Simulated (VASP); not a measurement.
# A VASP study of BaTiO3 (PBEsol): structure first, properties next, part 7 of 8

How well does PBEsol reproduce what experiment finds for BaTiO3? The cell is relaxed first, and properties follow on it. The start is a cell from a database of measured crystal structures.

VASP 6.6.1, plane waves and PAW; the level of theory is named at each step.

So far, gap on the k-mesh (eV): step 2 (relaxing cell and atoms (PBEsol)) 1.76; step 5 (density of states (PBEsol)) 1.76; step 6 (vibrations at Γ (PBEsol)) 1.76; step 7 (response to an electric field (PBEsol)) 1.87; step 8 (optical spectrum (PBEsol)) 1.76. The relaxed cell has a = 3.968, c = 4.068 Å (conventional setting).

The database entry behind the starting cell differs from later determinations by our own check (c/a about 0.6 % short), so it need not match the best structure at ambient conditions.

### Step 10. A semilocal run for the hybrid's start

This step: PBEsol; plane waves and PAW (Ba_sv, Ti_sv, O) (VASP 6.6.1).

A hybrid converges badly from random orbitals, so a cheap semilocal run writes a WAVECAR on the same mesh first.

INCAR

```
SYSTEM = BaTiO3
PREC = Accurate
ENCUT = 520
EDIFF = 1E-05
NELM = 100
ISMEAR = 0
SIGMA = 0.05
LREAL = .FALSE.
ALGO = Normal
GGA = PS
NBANDS = 26
LORBIT = 11
LWAVE = .TRUE.
LCHARG = .FALSE.
KPAR = 4
```

POSCAR

```
BaTiO3
1.0
    3.9682067146      0.0000000000      0.0000000000
    0.0000000000      3.9682067146      0.0000000000
    0.0000000000      0.0000000000      4.0683841464
Ba Ti O
1 1 3
Direct
    0.0000000000      0.0000000000      0.9984746544
    0.5000000000      0.5000000000      0.4817189877
    0.5000000000      0.5000000000      0.0291996138
    0.5000000000      0.0000000000      0.5168033721
    0.0000000000      0.5000000000      0.5168033721
```

KPOINTS

```
Automatic mesh
0
Gamma
4 4 4
0 0 0
```

PAW data sets: Ba_sv, Ti_sv and O (PBE family, release 64).

Launch:

```console
$ mpirun -np 4 vasp_std
```

The program printed:

```text
[... set-up lines as in an earlier step ...]
 entering main loop
       N       E                     dE             d eps       ncg     rms          rms(c)
DAV:   1     0.442782549512E+03    0.44278E+03   -0.20958E+04   936   0.166E+03
DAV:   2    -0.329669950435E+01   -0.44608E+03   -0.43106E+03  1130   0.453E+02
DAV:   3    -0.499757573274E+02   -0.46679E+02   -0.46378E+02  1340   0.142E+02
DAV:   4    -0.520103072059E+02   -0.20345E+01   -0.20317E+01  1390   0.264E+01
DAV:   5    -0.520695879748E+02   -0.59281E-01   -0.59271E-01  1266   0.345E+00    0.233E+01
DAV:   6    -0.422103068437E+02    0.98593E+01   -0.60688E+01  1340   0.711E+01    0.100E+01
DAV:   7    -0.421579418222E+02    0.52365E-01   -0.10169E+01  1242   0.232E+01    0.686E+00
DAV:   8    -0.419904596496E+02    0.16748E+00   -0.10744E+00  1158   0.992E+00    0.254E+00
DAV:   9    -0.420062528427E+02   -0.15793E-01   -0.21680E-01  1192   0.298E+00    0.102E+00
DAV:  10    -0.419991929227E+02    0.70599E-02   -0.80518E-02  1242   0.229E+00    0.593E-01
DAV:  11    -0.419955626512E+02    0.36303E-02   -0.18794E-02  1392   0.117E+00    0.928E-02
DAV:  12    -0.419953985299E+02    0.16412E-03   -0.11833E-03  1098   0.337E-01    0.412E-02
DAV:  13    -0.419954466514E+02   -0.48122E-04   -0.72375E-04  1306   0.255E-01    0.723E-02
DAV:  14    -0.419953671280E+02    0.79523E-04   -0.25218E-04  1278   0.116E-01    0.139E-02
DAV:  15    -0.419953654997E+02    0.16283E-05   -0.15886E-05   714   0.272E-02
   1 F= -.41995365E+02 E0= -.41995365E+02  d E =-.315202E-29
 writing wavefunctions
```

Wall time 13 s (4 MPI ranks of Intel Xeon Platinum 8259CL at 2.50GHz (Skylake/Cascade Lake), shared host); peak memory 0.72 GiB.

OUTCAR, selected parts (step 10):

```text
   k-points           NKPTS =     18   k-points in BZ     NKDIM =     18   number of bands    NBANDS=     26

   NELECT =      40.0000    total number of electrons

 E-fermi :   4.1999

 k-point     1 :       0.0000    0.0000    0.0000
  band No.  band energies     occupation
    ...
     16       2.3425      2.00000
     17       2.5457      2.00000
     18       3.2658      2.00000
     19       3.3799      2.00000
     20       3.3799      2.00000
     21       5.5670      0.00000
     22       5.9721      0.00000
     23       5.9721      0.00000
     24       7.9453      0.00000
     25       8.0609      0.00000
    ...

  Total       -0.0402190     -0.0402190      0.0005110      0.0000000      0.0000000      0.0000000
  in kB       -1.0058455     -1.0058455      0.0127798      0.0000000      0.0000000      0.0000000
  external PRESSURE =      -0.6663038 kB  Pullay stress =       0.0000000 kB

 POSITION                                       TOTAL-FORCE (eV/Angst)
 -----------------------------------------------------------------------------------
      0.00000      0.00000      4.06218        -0.000000     -0.000000     -0.006809
      1.98410      1.98410      1.95982         0.000000      0.000000     -0.066274
      1.98410      1.98410      0.11880         0.000000     -0.000000      0.026076
      1.98410      0.00000      2.10255         0.000000     -0.000000      0.023503
      0.00000      1.98410      2.10255         0.000000     -0.000000      0.023503
 -----------------------------------------------------------------------------------
    total drift:                                0.000000      0.000000      0.001599

  FREE ENERGIE OF THE ION-ELECTRON SYSTEM (eV)
  ---------------------------------------------------
  free  energy   TOTEN  =       -41.9953654997 eV

  energy  without entropy=      -41.9953654997  energy(sigma->0) =      -41.99536550

[... 6 parts as in an earlier step ...]

[... 10 further parts left out ...]
```

A gap read on the k-mesh alone can miss the band edges.

Numbers from this step:

```
SCF cycles                     : 15
bands                          : 26
irreducible k-points           : 18
free energy (TOTEN)            : -42.00 eV
Fermi energy                   : 4.200 eV
pressure                       : -0.06663 GPa
gap on the k-mesh              : 1.755 eV
least direct gap on the k-mesh : 2.187 eV
```

Force by atom:

```
atom  x (eV/Å)  y (eV/Å)  z (eV/Å)    size
 Ba1    0.0000    0.0000   -0.0068  0.0068
 Ti2    0.0000    0.0000   -0.0663  0.0663
  O3    0.0000    0.0000    0.0261  0.0261
  O4    0.0000    0.0000    0.0235  0.0235
  O5    0.0000    0.0000    0.0235  0.0235
```

### Step 11. Bands along the symmetry lines (HSE06)

This step: HSE06; plane waves and PAW (Ba_sv, Ti_sv, O) (VASP 6.6.1).

HSE06 mixes in a quarter of exact exchange at short range, at far higher cost; in semiconductors this cures much of the gap error, while metals seldom gain.

INCAR

```
SYSTEM = BaTiO3
PREC = Accurate
ENCUT = 520
EDIFF = 1E-06
NELM = 100
ISMEAR = 0
SIGMA = 0.05
LREAL = .FALSE.
ALGO = Normal
LHFCALC = .TRUE.
AEXX = 0.25
GGA = PE
HFSCREEN = 0.2
LASPH = .TRUE.
NBANDS = 26
PRECFOCK = Fast
LORBIT = 11
LWAVE = .FALSE.
LCHARG = .FALSE.
KPAR = 4
```

POSCAR is that of step 10.

KPOINTS is that of step 10.

KPOINTS_OPT

```
Line mode
6
Line-mode
Reciprocal
  0.00000000   0.00000000   0.00000000 GAMMA
  0.00000000   0.50000000   0.00000000 X

  0.00000000   0.50000000   0.00000000 X
  0.50000000   0.50000000   0.00000000 M

  0.50000000   0.50000000   0.00000000 M
  0.00000000   0.00000000   0.00000000 GAMMA

  0.00000000   0.00000000   0.00000000 GAMMA
  0.00000000   0.00000000   0.50000000 Z

  0.00000000   0.00000000   0.50000000 Z
  0.00000000   0.50000000   0.50000000 R

  0.00000000   0.50000000   0.50000000 R
  0.50000000   0.50000000   0.50000000 A

  0.50000000   0.50000000   0.50000000 A
  0.00000000   0.00000000   0.50000000 Z

  0.00000000   0.50000000   0.00000000 X
  0.00000000   0.50000000   0.50000000 R

  0.50000000   0.50000000   0.00000000 M
  0.50000000   0.50000000   0.50000000 A
```

The run starts from files that an earlier step left in the folder.

Launch:

```console
$ mpirun -np 4 vasp_std
```

The program printed:

```text
[banner, memory and clock lines left out]
running    4 mpi-ranks, on    1 nodes
 distrk:  each k-point on    1 cores,    4 groups
 distr:  one band on    1 cores,    1 groups

 POSCAR found type information on POSCAR BaTiO
 POSCAR found :  3 types and       5 ions
 LDA part: xc-table for (Slater+PW92), standard interpolation
 found WAVECAR, reading the header
 POSCAR, INCAR and KPOINTS ok, starting setup
 FFT: planning ... GRIDC
 FFT: planning ... GRID_SOFT
 FFT: planning ... GRID
 reading WAVECAR
 the WAVECAR file was read successfully
 initial charge from wavefunction
 entering main loop
       N       E                     dE             d eps       ncg     rms          rms(c)
DAV:   1    -0.487595084538E+02   -0.48760E+02   -0.24527E+00  1118   0.124E+01    0.357E+00
DAV:   2    -0.484882379486E+02    0.27127E+00   -0.77042E-01  1092   0.109E+01    0.666E-01
DAV:   3    -0.485347360414E+02   -0.46498E-01   -0.11079E-01  1232   0.204E+00    0.946E-01
DAV:   4    -0.485248497541E+02    0.98863E-02   -0.38190E-02  1102   0.225E+00    0.363E-01
DAV:   5    -0.485264753969E+02   -0.16256E-02   -0.35739E-03  1070   0.437E-01    0.211E-01
DAV:   6    -0.485261232494E+02    0.35215E-03   -0.13370E-03  1294   0.375E-01    0.114E-01
DAV:   7    -0.485261910873E+02   -0.67838E-04   -0.19762E-04  1102   0.146E-01    0.749E-02
DAV:   8    -0.485261971979E+02   -0.61106E-05   -0.65735E-05  1178   0.958E-02    0.441E-02
DAV:   9    -0.485262058639E+02   -0.86660E-05   -0.76931E-06  1106   0.292E-02    0.251E-02
DAV:  10    -0.485262098975E+02   -0.40336E-05   -0.41994E-06  1116   0.172E-02    0.156E-02
DAV:  11    -0.485262122059E+02   -0.23084E-05   -0.96804E-07   578   0.104E-02    0.989E-03
DAV:  12    -0.485262133316E+02   -0.11257E-05   -0.55018E-07   540   0.704E-03    0.599E-03
DAV:  13    -0.485262139665E+02   -0.63497E-06   -0.22017E-07   526   0.403E-03
   1 F= -.48526214E+02 E0= -.48526214E+02  d E =-.112185E-29
 Start KPOINTS_OPT (optional k-point list driver)
k-point batch [1-18\54]
       N       E                     dE             ncg
DAV:   1     0.732019718340E+03   -0.13607E+05      936
DAV:   2    -0.730220894673E+04   -0.80342E+04      994
DAV:   3    -0.854035882246E+04   -0.12381E+04     1374
DAV:   4    -0.866709400935E+04   -0.12674E+03     1214
DAV:   5    -0.867211110589E+04   -0.50171E+01     1332
DAV:   6    -0.867225819535E+04   -0.14709E+00     1276
DAV:   7    -0.867226115919E+04   -0.29638E-02     1376
DAV:   8    -0.867226121638E+04   -0.57187E-04     1204
DAV:   9    -0.867226121762E+04   -0.12374E-05      830
DAV:  10    -0.867226121770E+04   -0.86215E-07      704
[...]
k-point batch [37-54\54]
       N       E                     dE             ncg
DAV:   1     0.556049545433E+03   -0.22214E+05      936
DAV:   2    -0.748895290993E+04   -0.80450E+04     1038
DAV:   3    -0.867455368602E+04   -0.11856E+04     1406
DAV:   4    -0.876839173357E+04   -0.93838E+02     1220
DAV:   5    -0.877231394450E+04   -0.39222E+01     1408
DAV:   6    -0.877240657013E+04   -0.92626E-01     1274
DAV:   7    -0.877240803146E+04   -0.14613E-02     1368
DAV:   8    -0.877240805749E+04   -0.26024E-04     1142
DAV:   9    -0.877240805810E+04   -0.60633E-06      870
```

Run time: 33 min. Hardware: 4 MPI ranks; peak memory 1.4 GiB.

Parts of OUTCAR (step 11):

```text
   k-points           NKPTS =     18   k-points in BZ     NKDIM =     64   number of bands    NBANDS=     26

   NELECT =      40.0000    total number of electrons

  exchange ACFDT corr.  =         0.00000000  see jH, gK, PRB 81, 115126

 E-fermi :   3.2990

 k-point     1 :       0.0000    0.0000    0.0000
  band No.  band energies     occupation
    ...
     16       1.3590      2.00000
     17       1.5719      2.00000
     18       2.3484      2.00000
     19       2.4998      2.00000
     20       2.4998      2.00000
     21       6.1742      0.00000
     22       6.5579      0.00000
     23       6.5579      0.00000
     24       8.4455      0.00000
     25       8.5722      0.00000
    ...

 POSITION                                       TOTAL-FORCE (eV/Angst)
 -----------------------------------------------------------------------------------
      0.00000      0.00000      4.06218        -0.000000      0.000000      0.002528
      1.98410      1.98410      1.95982         0.000000      0.000000     -0.253021
      1.98410      1.98410      0.11880         0.000000     -0.000000      0.308635
      1.98410      0.00000      2.10255         0.000000      0.000000     -0.029071
      0.00000      1.98410      2.10255         0.000000      0.000000     -0.029071
 -----------------------------------------------------------------------------------
    total drift:                               -0.000004     -0.000002     -0.001064

  FREE ENERGIE OF THE ION-ELECTRON SYSTEM (eV)
  ---------------------------------------------------
  free  energy   TOTEN  =       -48.5262139665 eV

  energy  without entropy=      -48.5262139665  energy(sigma->0) =      -48.52621397

[... 7 parts as in an earlier step ...]

[... 9 further parts left out ...]
```

This step gave:

```
SCF cycles                        : 13
free energy (TOTEN)               : -48.53 eV
Fermi energy                      : 3.299 eV
least gap on mesh and path        : 3.266 eV
least direct gap on mesh and path : 3.674 eV
```

Electronic bands along the path, in eV, zero at the valence-band top; v1 is the highest filled band, c1 the lowest empty one:

```
          point     v4     v3     v2     v1    c1    c2    c3    c4
              Γ  -1.34  -0.56  -0.41  -0.41  3.27  3.65  3.65  5.54
0.60 of the way  -1.80  -1.56  -1.02  -0.89  3.73  4.58  4.59  5.63
              X  -2.03  -1.82  -1.29  -1.12  3.79  5.19  5.25  5.59
0.40 of the way  -1.87  -1.74  -1.14  -0.79  4.15  5.26  5.31  6.04
              M  -2.09  -1.10  -1.10  -0.08  5.28  5.28  5.77  6.04
0.40 of the way  -2.13  -1.26  -1.21  -0.46  4.47  4.74  5.08  6.18
              Γ  -1.34  -0.56  -0.41  -0.41  3.27  3.65  3.65  5.54
0.60 of the way  -1.86  -1.73  -0.65  -0.65  3.37  4.67  4.67  5.54
              Z  -2.16  -2.11  -0.77  -0.77  3.43  5.18  5.18  5.54
0.60 of the way  -1.59  -1.44  -1.20  -0.59  4.65  5.20  5.33  6.36
              R  -1.98  -1.08  -1.04  -0.33  5.20  5.23  5.63  6.46
0.40 of the way  -2.72  -0.87  -0.74  -0.30  5.35  5.46  5.73  7.54
              A  -2.65  -0.25  -0.25   0.00  5.91  5.91  6.00  8.01
0.40 of the way  -2.59  -0.74  -0.71  -0.53  5.29  5.49  5.52  8.17
              Z  -2.16  -2.11  -0.77  -0.77  3.43  5.18  5.18  5.54
      jump to X  -2.03  -1.82  -1.29  -1.12  3.79  5.19  5.25  5.59
0.60 of the way  -1.77  -1.41  -1.32  -0.59  4.73  5.22  5.43  6.36
              R  -1.98  -1.08  -1.04  -0.33  5.20  5.23  5.63  6.46
      jump to M  -2.09  -1.10  -1.10  -0.08  5.28  5.28  5.77  6.04
0.60 of the way  -2.73  -0.63  -0.63  -0.03  5.67  5.67  5.92  7.75
              A  -2.65  -0.25  -0.25   0.00  5.91  5.91  6.00  8.01
```

Of the projections kept (Ba, Ti, O), the largest for each band there; the rest of the weight can lie on other orbitals:

```
point      v4      v3      v2      v1       c1       c2       c3       c4
    Γ  O 0.98  O 0.87  O 0.91  O 0.91  Ti 0.96  Ti 0.88  Ti 0.88  Ti 0.95
    X  O 0.74  O 0.83  O 0.85  O 0.88  Ti 0.93  Ti 0.83  Ti 0.83  Ti 0.93
    M  O 0.84  O 0.87  O 0.87  O 0.98  Ti 0.84  Ti 0.84  Ti 0.87  Ti 0.90
    Γ  O 0.98  O 0.87  O 0.91  O 0.91  Ti 0.96  Ti 0.88  Ti 0.88  Ti 0.94
    Z  O 0.74  O 0.88  O 0.93  O 0.93  Ti 1.00  Ti 0.84  Ti 0.84  Ti 0.95
    R  O 0.85  O 0.87  O 0.88  O 0.97  Ti 0.85  Ti 0.84  Ti 0.87  Ti 0.88
```

Force by atom:

| atom | x (eV/Å) | y (eV/Å) | z (eV/Å) | size |
| --- | --- | --- | --- | --- |
| Ba1 | 0.000 | 0.000 | 0.003 | 0.003 |
| Ti2 | 0.000 | 0.000 | -0.253 | 0.253 |
| O3 | 0.000 | 0.000 | 0.309 | 0.309 |
| O4 | 0.000 | 0.000 | -0.029 | 0.029 |
| O5 | 0.000 | 0.000 | -0.029 | 0.029 |

The gap moves by +1.51 eV against PBEsol, which ran on another mesh.

On this path the gap is indirect, 3.27 eV, with the valence top at A and the conduction bottom at Γ. The least direct gap is 3.67 eV.

(Part 7 of 8 ends here.)

[Lines on the potential files, build, host, timing and source positions are cut from VASP's logs without a mark.]

[Logs are printed without paths, hosts, clocks, repeated set-up lines and the standing remarks that a program may print on its own settings, such as how far it seeks lower states.]

[Hosts, paths, dates, database ids (printed as entryN), source tags and the programs' standing remarks are cut or masked in the printed files.]

[A measured line is paired with the nearest computed mode of its activity, which favours agreement.]

[In band tables of VASP the shares of atoms and orbitals are scaled to a sum of 1 inside the atoms' spheres.]
